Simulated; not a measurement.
The calculation used DFT PBE, scalar-relativistic, plane waves, PAW. Settings: cutoff 420 eV, Γ-centred meshes spaced at most about 0.3 Å⁻¹, and about 0.25 Å⁻¹ or finer for metals (2π included), Gaussian smearing. No spin polarisation in the final relaxations.

Temperature and zero-point effects are left out.

Two relaxed structures of Ge₂Sb₂S:

A.

```xyz
5
Lattice="3.3729 0.0000 0.0000 -1.6865 2.9210 0.0000 0.0000 0.0000 11.7799" Properties=species:S:1:pos:R:3 pbc="T T T"
Ge    0.0000    1.9474    4.1208
Ge    1.6865    0.9737    7.6590
Sb    0.0000    0.0000   10.2556
Sb    0.0000    0.0000    1.5243
S     0.0000    0.0000    5.8899
```

B.

```xyz
5
Lattice="-2.5732 2.5732 4.5067 2.5732 -2.5732 4.5067 2.5732 2.5732 -4.5067" Properties=species:S:1:pos:R:3 pbc="T T T"
Ge    0.0000    0.0000    3.2790
Ge    0.0000    0.0000    5.7344
Sb    0.0000    2.5732    2.2533
Sb    2.5732    0.0000    2.2533
S     0.0000    0.0000    0.0000
```

Question: Which is lower in energy, and by how much?

Answer: A is lower, by 110 meV/atom. A has space group P-3m1 (No. 164), 23.2 Å³/atom and no gap on its mesh; B has space group I4/mmm (No. 139), 23.9 Å³/atom and no gap. The shortest distance is 2.63 Å (Ge–S) in A and 2.46 Å (Ge–Ge) in B. A holds Sb–Sb pairs (shortest 3.05 Å); B holds Ge–Ge pairs (shortest 2.46 Å). Even the lower one lies +0.18 eV/atom against the reference forms of the elements (uncorrected), so neither is stable at this level. In A, Ge has 3 S at 2.63 Å and 3 Sb at 3.25 Å; Sb is surrounded by 1 Sb at 3.05 Å, 3 Ge at 3.25 Å and 6 Sb at 3.37 Å; around S lie 6 Ge at 2.63 Å. In B, Ge has 1 Ge at 2.46 Å, 4 Sb at 2.77 Å and 1 S at 3.28 Å; Sb has 4 Ge at 2.77 Å and 4 S at 3.42 Å; S has 2 Ge at 3.28 Å and 8 Sb at 3.42 Å (long contacts). Both come from invented guesses. A third cell relaxed alike, in P-3m1, lies 40 meV/atom below the lower of the two.

Spin–orbit coupling, which can matter for Sb, is left out. Cells relaxed within their symmetry can be saddle points.

Timing: 3 of the runs behind this (PBE cell relaxation; inputs of 5 atoms) needed 1.7 to 2.1 min of wall time each, on one thread of Arm Neoverse V2. Launch command: `dft run input.yaml --threads 1 --pin off --max-ram 2560MiB --backend cpu --events-out ev --progress --plain --runs-dir out`. The hosts were shared, so the times are rough. The program was a development build.
